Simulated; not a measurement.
# Nb2B (P2/m): notebook

The runs below take Nb2B through relaxation of the atoms, with PBE.

Program: an electronic-structure code. These are calculated values, not measurements. Logs are shortened: lines on timing, memory, paths and dates and some standing lists are left out, and cuts for length are marked.

### 1 The cell of the first run

It takes space group P2/m (No. 10, monoclinic). The conventional cell has a = 4.331 Å, b = 2.669 Å, c = 4.408 Å, α = 90.00°, β = 118.27°, γ = 90.00°. Nb (site symmetry m) has 5 Nb at 2.50 to 2.67 Å and 4 B at 2.83 to 2.87 Å as nearest neighbours. B (site symmetry 2/m) has 2 B at 2.67 Å and 12 Nb at 2.83 to 2.91 Å as nearest neighbours.

The cell was built by a generator and needn't be a form met in nature.

### 2 Relaxation of the atoms, PBE (strained by -4 %)

File input.yaml:

```yaml
crystal:
  lattice:
    - [4.4076, -0.088152, 0.0]
    - [-2.280142, 3.861176, 0.0]
    - [0.0, 0.0, 2.66855]
  atoms:
    - { symbol: Nb, position: [0.33333, 0.66667, 0.5] }
    - { symbol: Nb, position: [0.66667, 0.33333, 0.5] }
    - { symbol: B, position: [0.0, 0.0, 0.0] }
hamiltonian:
  xc: pbe
  pseudopotentials: { kind: paw }
kpoints:
  mp_grid: { grid: [7, 7, 10] }
scf:
  occupations: { method: fermi_dirac, width: 0.05 }
output:
  forces: true
  stress: true
  eigenvalues: true
relax:
  f_tol: 0.01
  max_steps: 40
```

Potentials or basis: built-in PAW.

Command:

```bash
dft run input.yaml --threads 2 --pin off --max-ram 5632MiB --backend cpu --events-out ev --progress --plain --runs-dir out
```

The program printed:

```text
Warning: output.stress: scf.convergence.dr2_threshold = 1e-7 eV (the SCF's general default) is looser than the 3e-10 eV advised for a printed stress (1e-10 eV for each atom of the cell: 3). What an SCF threshold leaves in a stress goes as its square root, and in the free energy as the threshold itself, and one threshold admits the most on a small cell: of the crystals measured, under no hybrid functional and no lock of the moments, on runs that ended without the residual-converged pass, on stresses that held no estimate of that error, the worst erred by over 100 MPa in a component at 1e-7 eV an atom and by under 5 at 1e-10. Every solve of this run answers to scf.convergence.dr2_threshold, and the tensor of one is reported: a single SCF on the reported geometry and on this run's grids (its basis.xc_grid and basis.ecutrho_ratio typed), with scf.convergence.dr2_threshold at 3e-10 eV or tighter, prints it and tightens no other solve. Else set scf.convergence.dr2_threshold to 3e-10 eV or tighter. The threshold is an SCF's pass mark: one that does not reach it within its budget of iterations ends unconverged, or closes short of it on a stop that the run arms, and scf.convergence.dr2_threshold's page says what that costs each kind of run
Warning: RAYON_NUM_THREADS=2 ignored (pool sized by the plan → 2); use --threads N
Engine: dft, x86_64-unknown-linux-gnu
Pseudopotentials: kind: paw
Pseudopotential: Nb, paw, valence charge 13, recommended cutoff 420 eV (normal), Nb.paw
Pseudopotential: B, paw, valence charge 3, recommended cutoff 420 eV (normal), B.paw
Functional definition: PBE
  parameter kappa = 0.804
  parameter beta = 0.06672455060314922
  exchange = pbe_x(kappa = kappa, mu = beta*pi^2/3)
  correlation = pbe_c(beta = beta)
Crystal: 3 atoms, lattice volume = 44.878 Å³
Basis set: ecut = 420 eV, 915 PW (Γ), exchange–correlation on 60×60×36 points (8 copies of the dense FFT grid, shifted against one another)
Bands: 19, of which v1, the nominal top of the filled ones, is band 15 counted from 1 (14 counted from 0)
Symmetry: 4 space group operations
Space group: P2/m (ITA 10), of the structure as read, at distance tolerance 3.6e-5 Å
k-points: 150 of 490
Non-local potential: Nb, projectors of the file, l = 0: 3, l = 1: 2, l = 2: 2, l = 3: 1
Non-local potential: B, projectors of the file, l = 0: 2, l = 1: 2, l = 2: 1
PAW form: soft (Blöchl's): semilocal exchange-correlation on the pseudo side does not see the compensation charge
PAW one-centre angular grid: Nb, 590 points (default); XC on 64 Gauss nodes
PAW one-centre angular grid: B, 110 points (default); XC on 64 Gauss nodes
Initial density: superposition of atomic densities (neutral atoms: chi_scale 0, normalization atom), corrected by the library's trained network
Initial wavefunctions: pseudopotential atomic-orbital guess
Functional: x = pbe(κ = 0.804, μ = 0.2195149727645171), c = pbe(β = 0.06672455060314922)
SCF iter   1: F=—  HF=-9257.623539 eV  |F-HF|=—  |Δ(HF+E_count)|=         —  Δρ=5.55e-3  dr2=1.08e-2  ethr=1.77e-3  ⟨swp⟩=5.1  Hψ=12630  notcnv=0
preconditioner: auto → none  [metal: Δε(μ)=0.005 eV  Ē_g=5.042 eV  σ=0.050 eV  W_gap=0.03  n_scr=8 (ndim 8)  ℏωp=20.0 eV  f_vac=0.000  D(μ)=1.83/eV (n_scr^D=8)  sad-step TF]
SCF iter   2: F=—  HF=-9257.622496 eV  |F-HF|=—  |Δ(HF+E_count)|=   1.04e-3  Δρ=3.28e-3  dr2=4.02e-3  ethr=3.72e-5  ⟨swp⟩=1.2  Hψ=4160  notcnv=0
SCF iter   3: F=—  HF=-9257.622017 eV  |F-HF|=—  |Δ(HF+E_count)|=   4.79e-4  Δρ=2.17e-4  dr2=1.97e-5  ethr=1.39e-5  ⟨swp⟩=2.2  Hψ=3722  notcnv=0
SCF iter   4: F=—  HF=-9257.622052 eV  |F-HF|=—  |Δ(HF+E_count)|=   3.55e-5  Δρ=9.90e-5  dr2=9.83e-6  ethr=6.79e-8  ⟨swp⟩=2.0  Hψ=4754  notcnv=0
iter 5 did not close the SCF: its close was put off for the readings that it lacked (scf_convergence_deferred on its scf_iter line)
SCF iter   5: F=-9257.622050 eV  HF=-9257.622050 eV  |F-HF|=1.93e-7  |Δ(HF+E_count)|=   2.37e-6  Δρ=3.05e-5  dr2=4.01e-7  ethr=3.39e-8  ⟨swp⟩=2.0  Hψ=4179  notcnv=0
SCF iter   6: F=-9257.622050 eV  HF=-9257.622050 eV  |F-HF|=3.69e-8  |Δ(HF+E_count)|=   5.11e-9  Δρ=9.44e-6  dr2=5.38e-8  ethr=1.38e-9  ⟨swp⟩=2.0  Hψ=9766  notcnv=0
SCF 1 converged in 6 iterations: F = -9257.622050 eV  dr2 = 5.38e-8
relax step   1: F+E_penalty+E_count = -9257.62204988 eV  Δ(F+E_penalty+E_count) = +0.000e0 eV  max|allowed force component| = 6.952e-1 eV/Å  Δτ_max = 0.0000 Å  (6 SCF iters, dr2 threshold 2.50e-6 eV, accepted)
[... 31 lines left out ...]
SCF 4 converged in 6 iterations: F = -9257.648138 eV  dr2 = 2.83e-11
relax step   4: F+E_penalty+E_count = -9257.64813807 eV  Δ(F+E_penalty+E_count) = -2.088e-5 eV  max|allowed force component| = 4.618e-4 eV/Å  Δτ_max = 0.0009 Å  (6 SCF iters, accepted)
SCF converged after 6 iterations
Free energy (F): -9257.648138 eV
Harris-Foulkes:  -9257.648138 eV  (|F-HF|=9.09e-12)
Internal energy: -9257.634269 eV  (E = F + TS)
E sigma→0 (E₀):  -9257.641203 eV
Entropy (-TS):   -0.013870 eV (-4.623 meV/atom)
Fermi energy:    16.268384 eV
--- Per-component energies (eV) ---
  E_band       = -156.357218
  E_kinetic    = 835.742155
  E_local      = -1692.688280  (includes V_loc(G=0)·N_el)
  E_nonlocal   = 255.260483
  E_hartree    = 563.582283
  E_xc         = -381.678020
  E_vxc        = -462.231205  (∫ρ·V_xc dr)
  E_paw        = -6226.646998  (= ΣΔE_a)
  E_vpaw       = -219.604972  (= ΣTr[D̂ρ^β])
  E_aug_tail   = 0.000011  (compensation charges beyond the density's cutoff)
  E_ewald      = -2611.205902
  E_smearing   = -0.013870  (= −TS)
  E_closure    = -0.000000  (closes the sum)
  Σ components = -9257.648138   (vs F -9257.648138, Δ=0.00e0)
--- Forces (eV/Å), atoms counted from 1 ---
  atom   1  Nb     0.00026862    -0.00046182    -0.00000000
  atom   2  Nb    -0.00026862     0.00046182     0.00000000
  atom   3  B      0.00000000     0.00000000     0.00000000
  max |Σ_I F_I| component: 7.89e-31 eV/Å
--- Stress (GPa, compression-positive) ---
        0.211851      -0.567956      -0.000000
       -0.567956      -0.706435      -0.000000
       -0.000000      -0.000000       0.514917
  P = ⅓ Tr σ = 0.0068 GPa (0.068 kbar)
--- Band table (eV; the first three rows and the last of 150) ---
  k-point 0: bands = ["-38.6806", "-38.1304", "-15.4550", "-15.2689", "-13.8933", "-13.8825", "-13.7445", "-13.5251", "7.0480", "12.6466", "12.6569", "13.0287", "14.8213", "15.9957", "16.5095", "18.2603", "18.2680", "18.5310", "20.8242"]
  k-point 1: bands = ["-38.6589", "-38.1102", "-15.4327", "-15.2470", "-14.0723", "-13.8653", "-13.7281", "-13.6823", "7.2663", "12.7768", "13.0860", "13.1340", "15.3989", "15.8869", "16.1854", "17.5981", "17.7729", "18.5048", "20.1377"]
  k-point 2: bands = ["-38.6013", "-38.0568", "-15.3737", "-15.1892", "-14.5234", "-14.0812", "-13.8200", "-13.6848", "7.8812", "13.1519", "13.4241", "14.0804", "15.0060", "15.1806", "16.9918", "17.0362", "17.4313", "18.7352", "18.9386"]
  k-point 149: bands = ["-38.3129", "-38.0562", "-15.4650", "-15.2903", "-15.1987", "-14.7894", "-13.9618", "-13.4534", "10.0921", "11.8917", "12.3403", "13.1174", "14.9449", "15.8065", "16.9223", "17.2873", "17.4516", "18.5844", "19.5185"]
--- Relaxed structure (4 steps of the walk, 4 accepted, 0 SCFs on fresh bases) ---
  F+E_penalty+E_count = -9257.64813807 eV   max|allowed force component| = 4.618e-4 eV/Å
  atoms:
    - { symbol: Nb, position: [0.34135599360322744, 0.6663042703138741, 0.5] }
    - { symbol: Nb, position: [0.6586440063967725, 0.3336957296861259, 0.5] }
    - { symbol: B, position: [8.297488458116919e-21, 1.894345667122852e-22, 0.0] }
```

Wall time 24 s (2 threads of AMD EPYC 7R43 (Zen 3), shared host); peak memory 0.46 GiB.

What came out:

```yaml
Free_energy: -9257.6481 eV
Energy_gained_by_relaxing: 8.7 meV/atom
Ionic_steps: 4
Pressure_after_relaxing: 0.0 GPa
Band_gap_on_the_k_mesh: none (metal or under the smearing width)
```

Stress tensor (GPa, compression positive):
```
 0.21 -0.57  0.00
-0.57 -0.71  0.00
 0.00  0.00  0.51
```

Step by step:
```
step  energy change (eV)  largest force (eV/Å)
   1              0.0000                0.6952
   2             -0.0255                0.1208
   3             -0.0261                0.0222
   4             -0.0261                0.0005
```

Final structure:
```
Nb B
1.0
     4.40760   -0.08815    0.00000
    -2.28014    3.86118    0.00000
     0.00000    0.00000    2.66855
Nb B
2 1
Direct
  0.34136 0.66630 0.50000
  0.65864 0.33370 0.50000
  0.00000 0.00000 0.00000
```

Caveat: the thresholds are loose for stress.

### 3 Relaxation of the atoms, PBE (strained by -2 %)

Changes to input.yaml since step 2:

```diff
@@ -2,4 +2,4 @@
   lattice:
-    - [4.4076, -0.088152, 0.0]
-    - [-2.280142, 3.861176, 0.0]
+    - [4.4076, -0.044076, 0.0]
+    - [-2.241971, 3.839138, 0.0]
     - [0.0, 0.0, 2.66855]
```

Potentials or basis: built-in PAW.

Command:

```bash
dft run input.yaml --threads 2 --pin off --max-ram 5632MiB --backend cpu --events-out ev --progress --plain --runs-dir out
```

It took 19 s on 2 threads of AMD EPYC 7R43 (Zen 3), shared host; peak memory 0.44 GiB.

It converged, with:

* Free energy: -9257.6452 eV
* Energy gained by relaxing: 2.3 meV/atom
* Ionic steps: 3
* Pressure after relaxing: 0.0 GPa
* Band gap on the k mesh: none (metal or under the smearing width)

Stress tensor (GPa, compression positive):
```
 0.03 -0.44  0.00
-0.44 -0.54  0.00
 0.00  0.00  0.59
```

The path:
| step | energy change (eV) | largest force (eV/Å) |
| --- | --- | --- |
| 1 | 0.0000 | 0.3495 |
| 2 | -0.0067 | 0.0304 |
| 3 | -0.0068 | 0.0011 |

Final structure:
```
CELL_PARAMETERS angstrom
4.40760 -0.04408 0.00000
-2.24197 3.83914 0.00000
0.00000 0.00000 2.66855
ATOMIC_POSITIONS crystal
Nb 0.33757 0.66628 0.50000
Nb 0.66243 0.33372 0.50000
B 0.00000 0.00000 0.00000
```

Levels at points of the mesh, in eV from the Fermi level:
```
            k point  band 11  band 12  band 13  band 14  band 15  band 16  band 17  band 18
 (0.00, 0.00, 0.00)    -3.52    -3.33    -1.44    -0.13     0.14     2.04     2.06     2.21
(0.00, 0.00, -0.50)    -3.58    -3.39    -1.87    -1.61     0.22     0.54     1.01     1.30
```

Caveat: the thresholds are loose for stress.

### 4 Relaxation of the atoms, PBE (strained by -1 %)

Changes to input.yaml since step 3:

```diff
@@ -2,4 +2,4 @@
   lattice:
-    - [4.4076, -0.044076, 0.0]
-    - [-2.241971, 3.839138, 0.0]
+    - [4.4076, -0.022038, 0.0]
+    - [-2.2228855, 3.828119, 0.0]
     - [0.0, 0.0, 2.66855]
```

Command:

```bash
dft run input.yaml --threads 2 --pin off --max-ram 5632MiB --backend cpu --events-out ev --progress --plain --runs-dir out
```

Wall time 19 s (2 threads of AMD EPYC 7R43 (Zen 3), shared host); peak memory 0.45 GiB.

The run converged. Its results:

```
Free energy               : -9257.6442 eV
Energy gained by relaxing : 0.6 meV/atom
Ionic steps               : 3
Pressure after relaxing   : 0.1 GPa
Band gap on the k mesh    : none (metal or under the smearing width)
```

Stress tensor (GPa, compression positive):
```
-0.13 -0.21  0.00
-0.21 -0.31  0.00
 0.00  0.00  0.60
```

The path:
```
step  energy change (eV)  largest force (eV/Å)
   1              0.0000                0.1751
   2             -0.0017                0.0167
   3             -0.0017                0.0007
```

Final structure:
```
CELL_PARAMETERS angstrom
4.40760 -0.02204 0.00000
-2.22289 3.82812 0.00000
0.00000 0.00000 2.66855
ATOMIC_POSITIONS crystal
Nb 0.33546 0.66653 0.50000
Nb 0.66454 0.33347 0.50000
B 0.00000 0.00000 0.00000
```

Levels at points of the mesh, in eV from the Fermi level:
```
            k point  band 10  band 11  band 12  band 13  band 14  band 15  band 16  band 17  band 18  band 19
 (0.00, 0.00, 0.00)    -3.61    -3.47    -3.37    -1.44    -0.06     0.07     2.05     2.10     2.17     4.67
(0.00, 0.00, -0.50)    -4.70    -3.54    -3.45    -1.81    -1.68     0.30     0.46     1.09     1.24     2.88
```

Caveat: the thresholds are loose for stress.

### 5 Summary

```tsv
cell	gap on the mesh (eV)	pressure (GPa)
atoms relaxed from: strained by -4 %	none	0.0
atoms relaxed from: strained by -2 %	none	0.0
atoms relaxed from: strained by -1 %	none	0.1
```

Alike in all rows: task relaxation of the atoms; level PBE; potentials or basis built-in PAW; no spin polarisation; k mesh 7 × 7 × 10; cutoff (eV) 420; smearing fermi-dirac 0.05 eV.

Caveats: the thresholds are loose for stress.

Absolute energies hang on the potentials; compare differences alone.
